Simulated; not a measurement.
# TiSe (zincblende): equation of state, part 3 of 3

Aim: the bulk modulus of TiSe (zincblende) from energies at several volumes around the relaxed one. This structure was made by substitution into a known type, so it needn't be the compound's stable form.

DFT PBE, scalar-relativistic, plane waves, PAW.

## 6. Volume × 1.070

input.yaml reads:

```yaml
crystal:
  lattice:
    - [0.0, 2.9738028517, 2.9738028517]
    - [2.9738028517, 0.0, 2.9738028517]
    - [2.9738028517, 2.9738028517, 0.0]
  atoms:
    - { symbol: Ti, position: [0.0, 0.0, 0.0], spin: 1.3 }
    - { symbol: Se, position: [0.25, 0.25, 0.25] }
basis:
  ecutwfc: 420
  ecutrho_ratio: 4
kpoints:
  mp_grid: { grid: [10, 10, 10] }
hamiltonian:
  xc: pbe
scf:
  occupations: { method: gaussian, width: 0.05 }
output:
  forces: true
  stress: true
  eigenvalues: true
  populations: true
magnetization:
  spin_polarized: true
```

Launch:

```sh
> dft run input.yaml --threads 2 --pin off --max-ram 2662MiB --backend cpu --events-out ev --progress --plain --runs-dir out
```

Standard output:

```text
Warning: RAYON_NUM_THREADS=2 ignored (pool sized by the plan → 2); use --threads N
Engine: dft, aarch64-unknown-linux-gnu
Pseudopotentials: kind: paw
Pseudopotential: Ti, paw, valence charge 12, recommended cutoff 420 eV (normal), Ti.paw
Pseudopotential: Se, paw, valence charge 16, recommended cutoff 420 eV (normal), Se.paw
Functional definition: PBE
  parameter kappa = 0.804
  parameter beta = 0.06672455060314922
  exchange = pbe_x(kappa = kappa, mu = beta*pi^2/3)
  correlation = pbe_c(beta = beta)
Crystal: 2 atoms, lattice volume = 52.598 Å³
Basis set: ecut = 420 eV, 965 PW (Γ), exchange–correlation on 60×60×60 points (8 copies of the dense FFT grid, shifted against one another)
Bands: 19, of which v1, the nominal top of the filled ones, is band 14 counted from 1 (13 counted from 0)
Symmetry: 24 space group operations
Space group: F-43m (ITA 216), of the structure as read, at distance tolerance 3.7e-5 Å
Magnetic group: BNS 216.74 (UNI 1576), of the structure as read, at distance tolerance 3.7e-5 Å
k-points: 47 of 1000 (time reversal used)
Non-local potential: Ti, projectors of the file, l = 0: 3, l = 1: 2, l = 2: 3, l = 3: 1
Non-local potential: Se, projectors of the file, l = 0: 2, l = 1: 2, l = 2: 3, l = 3: 1
PAW form: soft (Blöchl's): semilocal exchange-correlation on the pseudo side does not see the compensation charge
PAW one-centre angular grid: Ti, 590 points (default); XC on 64 Gauss nodes
PAW one-centre angular grid: Se, 590 points (default); XC on 64 Gauss nodes
Initial density: superposition of atomic densities (chi_scale 0.1, normalization cell, long waves kept (reshape's long-wave potential 0.00 eV rms))
Starting moments: Σ|m| = 1.3 μB on 1 of 2 sites
Initial wavefunctions: pseudopotential atomic-orbital guess
Functional: x = pbe(κ = 0.804, μ = 0.2195149727645171), c = pbe(β = 0.06672455060314922)
SCF iter   1: F=—  HF=-7969.961273 eV  |F-HF|=—  |Δ(HF+E_count)|=         —  Δρ=5.82e-2 (↑5.82e-2 ↓1.91e-2)  dr2=3.62e0  dr2_m=3.20e-1  M=1.976 μB ∫|m|=2.116 μB  β_m=0.30  ethr=3.10e-3  ⟨swp⟩=5.9  Hψ=7356  notcnv=0
Mixer restart at iter 1: flushing history
preconditioner: auto → Kerker (q_TF=auto, 2.456 Å⁻¹)  [metal: Δε(μ)=0.007 eV  Ē_g=6.779 eV  σ=0.050 eV  W_gap=0.08  n_scr=14 (ndim 8)  ℏωp=16.2 eV  f_vac=0.001  D(μ)=3.28/eV (n_scr^D=26)]
spin=Collinear: Kerker preconditioning applied to the charge; magnetization (m = ρ↑ − ρ↓) channel mixes plain (no charge-response kernel on spin).
SCF iter   2: F=—  HF=-7970.070351 eV  |F-HF|=—  |Δ(HF+E_count)|=   1.09e-1  Δρ=3.29e-2 (↑3.29e-2 ↓1.44e-2)  dr2=1.53e0  dr2_m=8.74e-2  M=1.917 μB ∫|m|=2.047 μB  β_m=0.51  ethr=3.10e-3  ⟨swp⟩=2.0  Hψ=3043  notcnv=0  defer=51
SCF iter   3: F=—  HF=-7969.968605 eV  |F-HF|=—  |Δ(HF+E_count)|=   1.02e-1  Δρ=7.84e-3 (↑7.84e-3 ↓6.72e-3)  dr2=1.24e-1  dr2_m=3.67e-3  M=1.879 μB ∫|m|=2.007 μB  β_m=0.74  ethr=3.10e-3  ⟨swp⟩=3.0  Hψ=2924  notcnv=0  defer=51
SCF iter   4: F=—  HF=-7969.941683 eV  |F-HF|=—  |Δ(HF+E_count)|=         —  Δρ=3.83e-3 (↑3.83e-3 ↓1.99e-3)  dr2=1.86e-2  dr2_m=1.33e-3  M=1.880 μB ∫|m|=2.015 μB  β_m=0.74  ethr=4.41e-4  ⟨swp⟩=2.1  Hψ=2906  notcnv=0  defer=51
Mixer restart at iter 4: flushing history
SCF iter   5: F=—  HF=-7969.946897 eV  |F-HF|=—  |Δ(HF+E_count)|=   5.21e-3  Δρ=1.12e-3 (↑1.04e-3 ↓1.12e-3)  dr2=4.61e-3  dr2_m=2.56e-5  M=1.893 μB ∫|m|=2.030 μB  β_m=0.83  ethr=6.64e-5  ⟨swp⟩=3.0  Hψ=3493  notcnv=0  defer=51
SCF iter   6: F=—  HF=-7969.947903 eV  |F-HF|=—  |Δ(HF+E_count)|=   1.01e-3  Δρ=6.42e-4 (↑5.90e-4 ↓6.42e-4)  dr2=1.63e-3  dr2_m=4.59e-6  M=1.900 μB ∫|m|=2.037 μB  β_m=0.92  ethr=1.65e-5  ⟨swp⟩=2.5  Hψ=3331  notcnv=0  defer=51
SCF iter   7: F=—  HF=-7969.948863 eV  |F-HF|=—  |Δ(HF+E_count)|=   9.60e-4  Δρ=5.48e-4 (↑5.48e-4 ↓2.25e-4)  dr2=4.14e-4  dr2_m=3.60e-5  M=1.916 μB ∫|m|=2.055 μB  β_m=0.92  ethr=5.82e-6  ⟨swp⟩=2.0  Hψ=3016  notcnv=0  defer=51
SCF iter   8: F=—  HF=-7969.948895 eV  |F-HF|=—  |Δ(HF+E_count)|=   3.21e-5  Δρ=1.60e-4 (↑1.60e-4 ↓1.11e-4)  dr2=3.80e-5  dr2_m=5.03e-6  M=1.923 μB ∫|m|=2.063 μB  β_m=0.96  ethr=1.48e-6  ⟨swp⟩=2.0  Hψ=3020  notcnv=0  defer=51
SCF iter   9: F=—  HF=-7969.948917 eV  |F-HF|=—  |Δ(HF+E_count)|=   2.23e-5  Δρ=1.79e-4 (↑1.79e-4 ↓4.79e-5)  dr2=2.50e-5  dr2_m=3.02e-6  M=1.926 μB ∫|m|=2.066 μB  β_m=0.91  ethr=1.36e-7  ⟨swp⟩=2.0  Hψ=3037  notcnv=0  defer=51
SCF iter  10: F=—  HF=-7969.948930 eV  |F-HF|=—  |Δ(HF+E_count)|=   1.25e-5  Δρ=5.09e-5 (↑2.02e-5 ↓5.09e-5)  dr2=1.96e-6  dr2_m=4.19e-7  M=1.928 μB ∫|m|=2.068 μB  β_m=0.96  ethr=8.94e-8  ⟨swp⟩=2.5  Hψ=2747  notcnv=0  defer=51
SCF iter  11: F=—  HF=-7969.948933 eV  |F-HF|=—  |Δ(HF+E_count)|=   3.54e-6  Δρ=2.62e-5 (↑2.62e-5 ↓2.08e-5)  dr2=2.91e-7  dr2_m=2.12e-7  M=1.931 μB ∫|m|=2.072 μB  β_m=0.98  ethr=6.98e-9  ⟨swp⟩=2.0  Hψ=2485  notcnv=0  defer=51
SCF iter  12: F=—  HF=-7969.948934 eV  |F-HF|=—  |Δ(HF+E_count)|=   4.65e-7  Δρ=1.48e-5 (↑1.48e-5 ↓1.26e-5)  dr2=9.44e-8  dr2_m=7.80e-8  M=1.932 μB ∫|m|=2.073 μB  β_m=0.99  ethr=1.04e-9  ⟨swp⟩=2.0  Hψ=2721  notcnv=0  defer=51
SCF iter  13: F=—  HF=-7969.948934 eV  |F-HF|=—  |Δ(HF+E_count)|=   2.03e-7  Δρ=2.48e-6 (↑2.48e-6 ↓2.02e-6)  dr2=1.33e-8  dr2_m=5.69e-10  M=1.933 μB ∫|m|=2.074 μB  β_m=0.99  ethr=3.37e-10  ⟨swp⟩=2.3  Hψ=3161  notcnv=0  defer=51
SCF iter  14: F=-7969.948934 eV  HF=-7969.948934 eV  |F-HF|=9.65e-10  |Δ(HF+E_count)|=   1.38e-8  Δρ=1.98e-6 (↑1.98e-6 ↓7.91e-7)  dr2=2.08e-9  dr2_m=8.05e-10  M=1.933 μB ∫|m|=2.074 μB  ethr=4.74e-11  ⟨swp⟩=4.7  Hψ=6440  notcnv=0
SCF 1 converged in 14 iterations: F = -7969.948934 eV  dr2 = 2.08e-9
SCF converged after 14 iterations
Magnetization: 1.9331 μB (14.9665 up, 13.0335 down)
Absolute magnetization: 2.0664 μB (∫|ρ↑−ρ↓|, with the PAW one-centre terms)
Spin contamination: 0.0133 ħ² per cell (⟨S²⟩ above its minimum at these occupations)
Per-site moments (μB) at R_I (Å): [(1.4105381697618902, 1.0623478863602582), (-0.05140902783085858, 1.0623478863602582)]
Free energy (F): -7969.948934 eV
Harris-Foulkes:  -7969.948934 eV  (|F-HF|=9.65e-10)
Internal energy: -7969.944638 eV  (E = F + TS)
E sigma→0 (E₀):  -7969.946786 eV
Entropy (-TS):   -0.004296 eV (-2.148 meV/atom)
Fermi energy:    8.449195 eV
--- Per-component energies (eV) ---
  E_band       = -614.685004
  E_kinetic    = 390.856194
  E_local      = -3796.467443  (includes V_loc(G=0)·N_el)
  E_nonlocal   = -584.084100
  E_hartree    = 1774.155085
  E_xc         = -200.859856
  E_vxc        = -219.034092  (∫ρ·V_xc dr)
  E_paw        = -2960.699689  (= ΣΔE_a)
  E_vpaw       = 45.733779  (= ΣTr[D̂ρ^β])
  E_aug_tail   = -0.000509  (compensation charges beyond the density's cutoff)
  E_ewald      = -2592.844321
  E_smearing   = -0.004296  (= −TS)
  E_closure    = -0.000000  (closes the sum)
  Σ components = -7969.948934   (vs F -7969.948934, Δ=0.00e0)
--- Forces (eV/Å), atoms counted from 1 ---
  atom   1  Ti     0.00000000    -0.00000000     0.00000000
  atom   2  Se    -0.00000000     0.00000000     0.00000000
  max |Σ_I F_I| component: 8.33e-17 eV/Å
--- Stress (GPa, compression-positive) ---
       -2.009398      -0.000000      -0.000000
       -0.000000      -2.009398       0.000000
       -0.000000       0.000000      -2.009398
  P = ⅓ Tr σ = -2.0094 GPa (-20.094 kbar)
--- Band table (eV; the first three rows and the last of 94) ---
  k-point 0 ↑: bands = ["-49.3918", "-39.8809", "-39.8809", "-39.8809", "-39.8749", "-39.8749", "-25.7017", "-25.7017", "-25.7017", "-5.7581", "4.5513", "4.5513", "4.5513", "8.1541", "8.1541", "8.8152", "11.2197", "11.2197", "11.2197"]
  k-point 1 ↑: bands = ["-49.3917", "-39.8809", "-39.8809", "-39.8809", "-39.8749", "-39.8749", "-25.7037", "-25.7020", "-25.7020", "-5.7139", "4.3391", "4.5692", "4.5692", "8.1348", "8.1348", "9.1369", "10.9570", "11.1266", "11.1266"]
  k-point 2 ↑: bands = ["-49.3915", "-39.8809", "-39.8809", "-39.8807", "-39.8749", "-39.8749", "-25.7090", "-25.7028", "-25.7028", "-5.5952", "3.8850", "4.6126", "4.6126", "8.1148", "8.1148", "9.6606", "10.5450", "10.8638", "10.8638"]
  k-point 46 ↓: bands = ["-47.9503", "-39.8931", "-39.8930", "-39.8924", "-39.8873", "-39.8872", "-24.2760", "-24.2661", "-24.2631", "-5.1238", "3.8205", "4.3149", "4.8774", "8.4626", "9.4195", "10.2511", "10.3668", "11.0410", "14.0595"]
--- Löwdin populations: 2 sites ---
  site symbol       q [e]    m [muB]
     0     Ti     11.3504     1.9799
     1     Se     16.5155    -0.1318
  spilling = 0.004789 (of n_electrons = 28.000000)
```

Run time: 7.6 s. Hardware: 2 threads of Arm Neoverse V2, shared host; peak memory 0.41 GiB.

Read off: volume 26.299 Å³/atom, pressure -2.01 GPa, no gap, spin moments in the atoms' spheres Ti 1.41; Se -0.05 μB.

## 7. Scaling the volume by 1.100

input.yaml reads:

```yaml
crystal:
  lattice:
    - [0.0, 3.00133963, 3.00133963]
    - [3.00133963, 0.0, 3.00133963]
    - [3.00133963, 3.00133963, 0.0]
  atoms:
    - { symbol: Ti, position: [0.0, 0.0, 0.0], spin: 1.55 }
    - { symbol: Se, position: [0.25, 0.25, 0.25] }
basis:
  ecutwfc: 420
  ecutrho_ratio: 4
kpoints:
  mp_grid: { grid: [10, 10, 10] }
hamiltonian:
  xc: pbe
scf:
  occupations: { method: gaussian, width: 0.05 }
output:
  forces: true
  stress: true
  eigenvalues: true
  populations: true
magnetization:
  spin_polarized: true
```

Launch:

```sh
> dft run input.yaml --threads 2 --pin off --max-ram 2662MiB --backend cpu --events-out ev --progress --plain --runs-dir out
```

Standard output:

```text
Warning: RAYON_NUM_THREADS=2 ignored (pool sized by the plan → 2); use --threads N
Engine: dft, aarch64-unknown-linux-gnu
Pseudopotentials: kind: paw
Pseudopotential: Ti, paw, valence charge 12, recommended cutoff 420 eV (normal), Ti.paw
Pseudopotential: Se, paw, valence charge 16, recommended cutoff 420 eV (normal), Se.paw
Functional definition: PBE
  parameter kappa = 0.804
  parameter beta = 0.06672455060314922
  exchange = pbe_x(kappa = kappa, mu = beta*pi^2/3)
  correlation = pbe_c(beta = beta)
Crystal: 2 atoms, lattice volume = 54.072 Å³
Basis set: ecut = 420 eV, 1067 PW (Γ), exchange–correlation on 60×60×60 points (8 copies of the dense FFT grid, shifted against one another)
Bands: 19, of which v1, the nominal top of the filled ones, is band 14 counted from 1 (13 counted from 0)
Symmetry: 24 space group operations
Space group: F-43m (ITA 216), of the structure as read, at distance tolerance 3.8e-5 Å
Magnetic group: BNS 216.74 (UNI 1576), of the structure as read, at distance tolerance 3.8e-5 Å
k-points: 47 of 1000 (time reversal used)
Non-local potential: Ti, projectors of the file, l = 0: 3, l = 1: 2, l = 2: 3, l = 3: 1
Non-local potential: Se, projectors of the file, l = 0: 2, l = 1: 2, l = 2: 3, l = 3: 1
PAW form: soft (Blöchl's): semilocal exchange-correlation on the pseudo side does not see the compensation charge
PAW one-centre angular grid: Ti, 590 points (default); XC on 64 Gauss nodes
PAW one-centre angular grid: Se, 590 points (default); XC on 64 Gauss nodes
Initial density: superposition of atomic densities (chi_scale 0.1, normalization cell, long waves kept (reshape's long-wave potential 0.00 eV rms))
Starting moments: Σ|m| = 1.55 μB on 1 of 2 sites
Initial wavefunctions: pseudopotential atomic-orbital guess
Functional: x = pbe(κ = 0.804, μ = 0.2195149727645171), c = pbe(β = 0.06672455060314922)
SCF iter   1: F=—  HF=-7969.946774 eV  |F-HF|=—  |Δ(HF+E_count)|=         —  Δρ=5.25e-2 (↑5.25e-2 ↓2.13e-2)  dr2=3.77e0  dr2_m=1.91e-1  M=2.000 μB ∫|m|=2.165 μB  β_m=0.30  ethr=3.10e-3  ⟨swp⟩=5.9  Hψ=7272  notcnv=0
Mixer restart at iter 1: flushing history
preconditioner: auto → Kerker (q_TF=auto, 2.445 Å⁻¹)  [metal: Δε(μ)=0.016 eV  Ē_g=6.671 eV  σ=0.050 eV  W_gap=0.18  n_scr=14 (ndim 8)  ℏωp=16.0 eV  f_vac=0.004  D(μ)=3.06/eV (n_scr^D=26)]
spin=Collinear: Kerker preconditioning applied to the charge; magnetization (m = ρ↑ − ρ↓) channel mixes plain (no charge-response kernel on spin).
SCF iter   2: F=—  HF=-7970.046986 eV  |F-HF|=—  |Δ(HF+E_count)|=   1.00e-1  Δρ=3.03e-2 (↑3.03e-2 ↓1.57e-2)  dr2=1.60e0  dr2_m=5.55e-2  M=1.998 μB ∫|m|=2.147 μB  β_m=0.51  ethr=3.10e-3  ⟨swp⟩=2.0  Hψ=3050  notcnv=0  defer=50
SCF iter   3: F=—  HF=-7969.938139 eV  |F-HF|=—  |Δ(HF+E_count)|=   1.09e-1  Δρ=8.19e-3 (↑8.19e-3 ↓6.86e-3)  dr2=1.20e-1  dr2_m=6.00e-3  M=1.992 μB ∫|m|=2.133 μB  β_m=0.75  ethr=3.10e-3  ⟨swp⟩=3.2  Hψ=3323  notcnv=0  defer=50
SCF iter   4: F=—  HF=-7969.919409 eV  |F-HF|=—  |Δ(HF+E_count)|=         —  Δρ=2.97e-3 (↑2.97e-3 ↓2.00e-3)  dr2=1.79e-2  dr2_m=4.93e-4  M=1.994 μB ∫|m|=2.142 μB  β_m=0.75  ethr=4.27e-4  ⟨swp⟩=2.0  Hψ=2836  notcnv=0  defer=50
Mixer restart at iter 4: flushing history
SCF iter   5: F=—  HF=-7969.923788 eV  |F-HF|=—  |Δ(HF+E_count)|=   4.38e-3  Δρ=1.11e-3 (↑1.03e-3 ↓1.11e-3)  dr2=4.80e-3  dr2_m=1.33e-5  M=1.997 μB ∫|m|=2.148 μB  β_m=0.86  ethr=6.40e-5  ⟨swp⟩=2.6  Hψ=3434  notcnv=0  defer=50
SCF iter   6: F=—  HF=-7969.924966 eV  |F-HF|=—  |Δ(HF+E_count)|=   1.18e-3  Δρ=6.32e-4 (↑6.32e-4 ↓6.16e-4)  dr2=1.75e-3  dr2_m=5.57e-6  M=1.998 μB ∫|m|=2.149 μB  β_m=0.86  ethr=1.71e-5  ⟨swp⟩=2.0  Hψ=3374  notcnv=0  defer=50
SCF iter   7: F=—  HF=-7969.925629 eV  |F-HF|=—  |Δ(HF+E_count)|=   6.63e-4  Δρ=2.52e-4 (↑2.52e-4 ↓2.36e-4)  dr2=2.30e-4  dr2_m=3.92e-7  M=1.998 μB ∫|m|=2.152 μB  β_m=0.91  ethr=6.25e-6  ⟨swp⟩=2.0  Hψ=3041  notcnv=0  defer=50
SCF iter   8: F=—  HF=-7969.925734 eV  |F-HF|=—  |Δ(HF+E_count)|=   1.05e-4  Δρ=8.70e-5 (↑7.53e-5 ↓8.70e-5)  dr2=2.23e-5  dr2_m=7.15e-7  M=1.998 μB ∫|m|=2.151 μB  β_m=0.96  ethr=8.21e-7  ⟨swp⟩=2.0  Hψ=3011  notcnv=0  defer=50
SCF iter   9: F=—  HF=-7969.925744 eV  |F-HF|=—  |Δ(HF+E_count)|=   9.98e-6  Δρ=1.09e-4 (↑1.09e-4 ↓3.14e-5)  dr2=9.06e-6  dr2_m=9.99e-7  M=1.998 μB ∫|m|=2.151 μB  β_m=0.91  ethr=7.95e-8  ⟨swp⟩=3.0  Hψ=3127  notcnv=0  defer=50
SCF iter  10: F=—  HF=-7969.925748 eV  |F-HF|=—  |Δ(HF+E_count)|=   4.32e-6  Δρ=1.69e-5 (↑1.69e-5 ↓1.02e-5)  dr2=4.39e-7  dr2_m=1.61e-8  M=1.998 μB ∫|m|=2.151 μB  β_m=0.96  ethr=3.24e-8  ⟨swp⟩=2.4  Hψ=2779  notcnv=0  defer=50
SCF iter  11: F=—  HF=-7969.925749 eV  |F-HF|=—  |Δ(HF+E_count)|=   7.66e-7  Δρ=3.78e-6 (↑3.78e-6 ↓3.32e-6)  dr2=5.76e-8  dr2_m=5.78e-10  M=1.998 μB ∫|m|=2.151 μB  β_m=0.98  ethr=1.57e-9  ⟨swp⟩=2.4  Hψ=2611  notcnv=0  defer=50
SCF iter  12: F=-7969.925749 eV  HF=-7969.925749 eV  |F-HF|=3.75e-9  |Δ(HF+E_count)|=   4.95e-8  Δρ=1.67e-6 (↑1.67e-6 ↓1.31e-6)  dr2=7.60e-9  dr2_m=1.16e-10  M=1.998 μB ∫|m|=2.151 μB  ethr=2.06e-10  ⟨swp⟩=4.9  Hψ=6759  notcnv=0
SCF 1 converged in 12 iterations: F = -7969.925749 eV  dr2 = 7.60e-9
SCF converged after 12 iterations
Magnetization: 1.9983 μB (14.9991 up, 13.0009 down)
Absolute magnetization: 2.1428 μB (∫|ρ↑−ρ↓|, with the PAW one-centre terms)
Spin contamination: 0.0144 ħ² per cell (⟨S²⟩ above its minimum at these occupations)
Per-site moments (μB) at R_I (Å): [(1.4666171888350688, 1.0721850005480573), (-0.05709767417761544, 1.0721850005480573)]
Free energy (F): -7969.925749 eV
Harris-Foulkes:  -7969.925749 eV  (|F-HF|=3.75e-9)
Internal energy: -7969.921922 eV  (E = F + TS)
E sigma→0 (E₀):  -7969.923835 eV
Entropy (-TS):   -0.003827 eV (-1.914 meV/atom)
Fermi energy:    8.130056 eV
--- Per-component energies (eV) ---
  E_band       = -622.469607
  E_kinetic    = 390.192031
  E_local      = -3835.909352  (includes V_loc(G=0)·N_el)
  E_nonlocal   = -583.882425
  E_hartree    = 1790.100448
  E_xc         = -200.570117
  E_vxc        = -218.640833  (∫ρ·V_xc dr)
  E_paw        = -2960.796588  (= ΣΔE_a)
  E_vpaw       = 45.572085  (= ΣTr[D̂ρ^β])
  E_aug_tail   = -0.000502  (compensation charges beyond the density's cutoff)
  E_ewald      = -2569.055417
  E_smearing   = -0.003827  (= −TS)
  E_closure    = -0.000000  (closes the sum)
  Σ components = -7969.925749   (vs F -7969.925749, Δ=0.00e0)
--- Forces (eV/Å), atoms counted from 1 ---
  atom   1  Ti     0.00000000    -0.00000000    -0.00000000
  atom   2  Se    -0.00000000     0.00000000     0.00000000
  max |Σ_I F_I| component: 5.55e-17 eV/Å
--- Stress (GPa, compression-positive) ---
       -3.111327       0.000000      -0.000000
        0.000000      -3.111327       0.000000
       -0.000000       0.000000      -3.111327
  P = ⅓ Tr σ = -3.1113 GPa (-31.113 kbar)
--- Band table (eV; the first three rows and the last of 94) ---
  k-point 0 ↑: bands = ["-49.7257", "-40.1581", "-40.1581", "-40.1581", "-40.1527", "-40.1527", "-26.0336", "-26.0336", "-26.0336", "-5.9664", "4.3139", "4.3139", "4.3139", "7.8333", "7.8333", "8.4112", "10.7945", "10.7945", "10.7945"]
  k-point 1 ↑: bands = ["-49.7256", "-40.1581", "-40.1581", "-40.1580", "-40.1527", "-40.1527", "-26.0353", "-26.0338", "-26.0338", "-5.9247", "4.1030", "4.3306", "4.3306", "7.8156", "7.8156", "8.7301", "10.5438", "10.7041", "10.7041"]
  k-point 2 ↑: bands = ["-49.7255", "-40.1580", "-40.1580", "-40.1579", "-40.1527", "-40.1527", "-26.0399", "-26.0345", "-26.0345", "-5.8130", "3.6537", "4.3710", "4.3710", "7.7980", "7.7980", "9.2676", "10.1349", "10.4505", "10.4505"]
  k-point 46 ↓: bands = ["-48.2368", "-40.1714", "-40.1713", "-40.1707", "-40.1661", "-40.1660", "-24.5576", "-24.5490", "-24.5464", "-5.3796", "3.5976", "4.0706", "4.6141", "8.2375", "9.1510", "9.9672", "10.0604", "10.7167", "13.6601"]
--- Löwdin populations: 2 sites ---
  site symbol       q [e]    m [muB]
     0     Ti     11.3330     2.0456
     1     Se     16.5391    -0.1380
  spilling = 0.004567 (of n_electrons = 28.000000)
```

Wall time 7.1 s (2 threads of Arm Neoverse V2, shared host); peak memory 0.42 GiB.

Result: volume 27.036 Å³/atom, pressure -3.11 GPa, metallic, spin moments in the atoms' spheres Ti 1.47; Se -0.06 μB.

## 8. Scaling the volume by 0.945

input.yaml reads:

```yaml
crystal:
  lattice:
    - [0.0, 2.8531735143, 2.8531735143]
    - [2.8531735143, 0.0, 2.8531735143]
    - [2.8531735143, 2.8531735143, 0.0]
  atoms:
    - { symbol: Ti, position: [0.0, 0.0, 0.0], spin: 0.9 }
    - { symbol: Se, position: [0.25, 0.25, 0.25] }
basis:
  ecutwfc: 420
  ecutrho_ratio: 4
kpoints:
  mp_grid: { grid: [10, 10, 10] }
hamiltonian:
  xc: pbe
scf:
  occupations: { method: gaussian, width: 0.05 }
output:
  forces: true
  stress: true
  eigenvalues: true
  populations: true
magnetization:
  spin_polarized: true
```

Launch:

```sh
> dft run input.yaml --threads 2 --pin off --max-ram 2662MiB --backend cpu --events-out ev --progress --plain --runs-dir out
```

Standard output, shortened:

```text
Warning: RAYON_NUM_THREADS=2 ignored (pool sized by the plan → 2); use --threads N
[...]
Pseudopotentials: kind: paw
Pseudopotential: Ti, paw, valence charge 12, recommended cutoff 420 eV (normal), Ti.paw
Pseudopotential: Se, paw, valence charge 16, recommended cutoff 420 eV (normal), Se.paw
Functional definition: PBE
[...]
Crystal: 2 atoms, lattice volume = 46.453 Å³
[...]
       -0.000000      -0.000000       3.295022
  P = ⅓ Tr σ = 3.2950 GPa (32.950 kbar)
--- Band table (eV; the first three rows and the last of 94) ---
  k-point 0 ↑: bands = ["-47.8258", "-38.6002", "-38.6002", "-38.6002", "-38.5896", "-38.5896", "-24.1344", "-24.1344", "-24.1344", "-4.7686", "5.7056", "5.7056", "5.7056", "9.7199", "9.7199", "10.9116", "13.2566", "13.2566", "13.2566"]
[...]
--- Löwdin populations: 2 sites ---
  site symbol       q [e]    m [muB]
     0     Ti     11.4518     1.1056
     1     Se     16.3821    -0.0746
  spilling = 0.005934 (of n_electrons = 28.000000)
```

It took 12 s on 2 threads of Arm Neoverse V2, shared host; peak memory 0.5 GiB.

Read off: volume 23.227 Å³/atom, pressure 3.30 GPa, no gap, spin moments in the atoms' spheres Ti 0.79 μB.

## 9. Energy and pressure against volume

Energies have the smearing extrapolated to zero and count from the lowest point.

```csv
volume (Å³/atom),energy (meV/atom),pressure (GPa),gap (eV),moment of atom 1 (μB)
23.227,12.25,3.30,metal,0.79
23.595,6.09,2.10,metal,0.82
24.087,1.81,1.09,metal,0.95
24.578,0.00,0.06,metal,1.04
25.070,1.45,-1.06,metal,1.08
25.561,6.20,-1.70,metal,1.18
26.299,14.85,-2.01,metal,1.41
27.036,26.33,-3.11,metal,1.47
```

volume (Å³/atom), energy (meV/atom) and a bar:
```
    23.23       12.2 ##############
    23.60        6.1 #######
    24.09        1.8 ##
    24.58        0.0 
    25.07        1.4 ##
    25.56        6.2 #######
    26.30       14.9 #################
    27.04       26.3 ##############################
```

## 10. Summary of results

The summary covers parts 1 to 3.

| quantity | value |
| --- | --- |
| fit | poor, no modulus quoted |

The points don't follow one smooth curve, or give an unlikely pressure derivative, as when the electronic state or the structure changes between volumes; no modulus is quoted. These are values at 0 K without zero-point motion.
